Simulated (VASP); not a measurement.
Si12Ni2H (an interface model): work function with PBE

The system is Si12Ni2H (an interface model).

```xyz
15
Lattice="3.8669 0.0000 0.0000 -1.9334 3.3488 0.0000 0.0000 0.0000 30.9253" Properties=species:S:1:pos:R:3 pbc="T T T"
Si    0.0000    0.0000    7.5000
Si    1.9335    1.1163    8.2893
Si    1.9335    1.1163   10.6573
Si    0.0000    2.2326   11.4467
Si    0.0000    2.2326   13.8146
Si    0.0000    0.0000   14.6040
Si    0.0000    0.0000   16.9719
Si    1.9335    1.1163   17.7612
Si    1.9335    1.1163   20.2612
Si   -1.9334    3.3488   21.8160
Si    0.0000    2.2326   23.3706
Si    1.9335    1.1163   24.9253
Ni    0.0000    2.2326   21.0385
Ni   -1.9334    3.3488   24.1479
H     0.0000    0.0000    6.0000
```

The cell was built by a generator and needn't be a form met in nature.

* Program: VASP 6.6.1
* Task: work function
* Functional: PBE
* Potentials or basis: VASP PAW PBE potentials, release 64 (Si, Ni, H)
* Cutoff: 520 eV
* k mesh: 10 × 10 × 1
* Occupations: methfessel-paxton, width 0.1 eV
* Spin: no spin polarisation
* Dipole correction: yes
* Further INCAR settings: ALGO = Normal; EDIFF = 1e-06

The largest force is 0.722 eV/Å and the band gap on the k mesh is none (metal or under the smearing width). The work function of the upper face is 4.74 eV and the work function of the lower face is 4.36 eV.

Forces on the atoms (eV/Å):
```
Si   0.000  0.000  0.277
Si   0.000  0.000 -0.170
Si   0.000  0.000 -0.036
Si   0.000  0.000 -0.016
Si   0.000  0.000  0.031
Si   0.000  0.000 -0.060
Si   0.000  0.000  0.260
Si   0.000  0.000  0.557
Si   0.000  0.000 -0.595
Si   0.000  0.000 -0.722
Si   0.000  0.000  0.473
Si   0.000  0.000 -0.525
Ni   0.000  0.000  0.543
Ni   0.000  0.000  0.038
H    0.000  0.000 -0.054
```

Levels at points of the mesh, in eV from the Fermi level:
| k point | band 33 | band 34 | band 35 | band 36 | band 37 | band 38 |
| --- | --- | --- | --- | --- | --- | --- |
| (0.00, 0.00, 0.00) | 0.23 | 1.30 | 1.40 | 1.62 | 1.86 | 1.86 |
| (0.50, 0.00, 0.00) | -1.45 | -1.32 | -0.69 | 0.60 | 0.64 | 0.95 |

Run time: 7.8 min on 4 MPI ranks on Intel(R) Xeon(R) Platinum 8259CL CPU @ 2.50GHz (Skylake/Cascade Lake), with other jobs on the host, peak memory 0.6 GiB a rank.

Spin polarisation is off, so any magnetic state and its effect on volume and gap are missing.
